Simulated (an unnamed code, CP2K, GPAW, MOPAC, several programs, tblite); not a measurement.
Many methods on one cell: AlGa₃P₄ (ordering on zincblende)

AlGa₃P₄, ordered on the zincblende lattice (Amm2) with 8 atoms a cell, relaxed with r2SCAN in the unnamed code, was computed with several methods. It is orthorhombic, Amm2 (No. 38); a = 3.862 Å, b = 7.721 Å, c = 10.910 Å in the conventional setting, 20.33 Å³ an atom. Around Al lie 4 P at 2.36 Å; around Ga lie 4 P at 2.36 Å; around P lie 2 Al at 2.36 Å and 2 Ga at 2.36 Å; around P lie 3 Ga at 2.36 Å and 1 Al at 2.36 Å; around P lie 4 Ga at 2.36 Å. Values at 0 K without nuclear motion; spin polarisation is off, and the phase may be a hypothetical one.

```cif
data_structure
_symmetry_space_group_name_H-M 'P 1'
_symmetry_Int_Tables_number 1
_cell_length_a 3.8623
_cell_length_b 6.6828
_cell_length_c 6.6828
_cell_angle_alpha 70.570
_cell_angle_beta 90.000
_cell_angle_gamma 90.000
_cell_volume 162.67
loop_
_atom_site_label
_atom_site_type_symbol
_atom_site_fract_x
_atom_site_fract_y
_atom_site_fract_z
_atom_site_occupancy
Al1 Al 0.00000 0.00029 0.00029 1
Ga1 Ga 0.50000 0.00018 0.49984 1
Ga2 Ga 0.50000 0.49984 0.00018 1
Ga3 Ga 0.00000 0.49981 0.49981 1
P1 P 0.50000 0.12496 0.12496 1
P2 P 0.00000 0.12489 0.62508 1
P3 P 0.00000 0.62508 0.12489 1
P4 P 0.50000 0.62494 0.62494 1
```

Gaps and times are for a single point on this cell; volume and bulk modulus come from each method's own relaxation or energy curve at fixed shape, which is too stiff where a cell has free coordinates or axes. Times are rough, from shared hosts (Arm Neoverse V2), and each method has its own mesh and cell size. A double dagger marks a value from a curve with shape and coordinates held. PM7 (MOPAC) and PM6 (MOPAC): levels, charges or heat of formation failed a check of plausibility, so no values are given. PM6 (MOPAC), PM7 (MOPAC), GFN1-xTB (tblite), GFN2-xTB (tblite) treat a cluster of cells at its zone centre, which samples few k points: where these miss a band edge, the gap comes out too large for that reason alone. Gaps from k meshes are read at a limited set of points (mesh, symmetry points, PBE's band edges), so each method's own least gap may be somewhat smaller. xTB and the PM methods were fitted mostly to molecules, and can miss a solid's gap by electronvolts. Minimal bases can be far off for gaps. GLLB-SC's gap includes the derivative discontinuity. d marks a direct gap, i an indirect one (no mark: not told apart), a dash a value that wasn't computed or didn't pass its checks.

```csv
method,kind,gap (eV),own volume (Å³/atom),bulk modulus (GPa),atoms computed,processor time
"light PBE (260 eV, its own mesh)",light plane-wave,1.58 i,–,–,8,5.1 s
GFN1-xTB (tblite),tight binding,0.68,–,–,96,
GFN2-xTB (tblite),tight binding,2.62,–,–,96,
PM7 (MOPAC),semi-empirical,–,–,–,96,
PM6 (MOPAC),semi-empirical,–,–,–,96,
PBE/SZV (CP2K),small basis,2.37 d,21.86‡,78‡,8,
PBE,semilocal,1.57 i,20.88,78‡,8,24 s
r2SCAN,semilocal,1.87 i,20.33,88‡,8,42 s
GLLB-SC (GPAW),model potential,2.62,–,–,8,
PBE/DZVP (CP2K),small basis,1.59 i,20.96‡,78‡,8,
```

Against r2SCAN (1.87 eV) the nearest gap at the points sampled is that of PBE/DZVP (CP2K) (-0.29 eV) and the farthest that of GFN1-xTB (tblite) (-1.20 eV). r2SCAN is only a yardstick of convenience: semilocal gaps usually lie below measured ones, which GLLB-SC and hybrids aim to mend.

Volumes against r2SCAN's: PBE +2.7 %.

Spin-orbit coupling is left out.
